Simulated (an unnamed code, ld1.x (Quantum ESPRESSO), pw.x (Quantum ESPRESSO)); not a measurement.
# Equation-of-state test of one RRKJ potential (iridium)

```json
{"Element": "iridium", "Generator": "ld1.x (Quantum ESPRESSO) 7.5", "Type": "norm-conserving RRKJ (Kleinman–Bylander form)", "Functional": "PBE", "Relativity": "scalar-relativistic", "Frozen core": "[Xe] 4f14", "Valence charge": "9", "Reference configuration": "5d7 6s2 6p0", "Partial waves": "6p (bound, empty): rc 3.85 bohr; 5d (bound): rc 2.25 bohr; 5f channel at -0.15 Ry: rc 3.65 bohr; 6s (bound): rc 1.80 bohr", "Local potential": "the s channel", "Core correction": "Bessel-smoothed model core, default radius (core density twice the valence density)"}
```

Crystal test: diamond Ir in pw.x 7.5, no spin, 8³ k-points, Fermi–Dirac smearing 0.01 Ry, cutoffs 85/340 Ry. The lattice is a test structure that the element need not adopt, and mesh and smearing are coarse.

pw.x input:

```
&control
  calculation='scf', prefix='x', pseudo_dir='./', outdir='./tmp', tstress=.true., disk_io='none'
/
&system
  ibrav=0, nat=2, ntyp=1, ecutwfc=85, ecutrho=340, nbnd=17,
  occupations='smearing', smearing='fd', degauss=0.01
/
&electrons
  conv_thr=1e-09, mixing_beta=0.4, electron_maxstep=70
/
ATOMIC_SPECIES
Ir 1.0 Ir.UPF
CELL_PARAMETERS angstrom
  0.00000000 2.78314707 2.78314707
  2.78314707 0.00000000 2.78314707
  2.78314707 2.78314707 0.00000000
ATOMIC_POSITIONS crystal
Ir 0.0000 0.0000 0.0000
Ir 0.2500 0.2500 0.2500
K_POINTS automatic
8 8 8 0 0 0
```

```bash
pw.x < Ir.scf.in > Ir.scf.out
```

**Question.** How does the run end?

**Answer.** It converges; the pressure is -6.60 GPa against 0.45 GPa from all-electron LAPW. The largest radius (3.85 bohr) exceeds half the bond length (2.28 bohr), so the spheres overlap, which is one possible source of error among others. This is a poor potential for the solid. The logarithmic derivative shows an extra or strongly shifted pseudo pole above the reference energy (s near 1.42 Ry). The log shows:

```
     number of k points=    29  Fermi-Dirac smearing, width (Ry)=  0.0100
     iteration #  1     ecut=    85.00 Ry     beta= 0.40
     total energy              =    -157.94106381 Ry
     estimated scf accuracy    <       0.04047351 Ry
     iteration #  2     ecut=    85.00 Ry     beta= 0.40
     total energy              =    -157.93693928 Ry
     estimated scf accuracy    <       0.01187795 Ry
     iteration #  3     ecut=    85.00 Ry     beta= 0.40
     total energy              =    -157.93785401 Ry
     estimated scf accuracy    <       0.00007308 Ry
     iteration #  4     ecut=    85.00 Ry     beta= 0.40
     total energy              =    -157.93791501 Ry
     estimated scf accuracy    <       0.00000863 Ry
     iteration #  5     ecut=    85.00 Ry     beta= 0.40
     total energy              =    -157.93791578 Ry
     estimated scf accuracy    <       0.00000149 Ry
     iteration #  6     ecut=    85.00 Ry     beta= 0.40
     total energy              =    -157.93791589 Ry
     estimated scf accuracy    <       0.00000012 Ry
     iteration #  7     ecut=    85.00 Ry     beta= 0.40
     total energy              =    -157.93791592 Ry
     estimated scf accuracy    <          1.8E-09 Ry
     iteration #  8     ecut=    85.00 Ry     beta= 0.40
     total energy              =    -157.93791592 Ry
     estimated scf accuracy    <          3.5E-09 Ry
     iteration #  9     ecut=    85.00 Ry     beta= 0.40
     the Fermi energy is    11.1889 ev
!    total energy              =    -157.93791592 Ry
     estimated scf accuracy    <          8.8E-11 Ry
     smearing contrib. (-TS)   =      -0.00952291 Ry
     The total energy is F=E-TS. E is the sum of the following terms:
     one-electron contribution =       9.97922159 Ry
     hartree contribution      =      12.30023534 Ry
     xc contribution           =     -97.24556798 Ry
     ewald contribution        =     -82.96228195 Ry
     convergence has been achieved in   9 iterations
          total   stress  (Ry/bohr**3)                   (kbar)     P=      -66.05
     Message from routine punch:
     Nothing written, as per user request (disk_io='none')
```

Run time: one of the runs behind this needed 2.9 s on one thread of Arm Neoverse V1. The host was shared with other jobs.
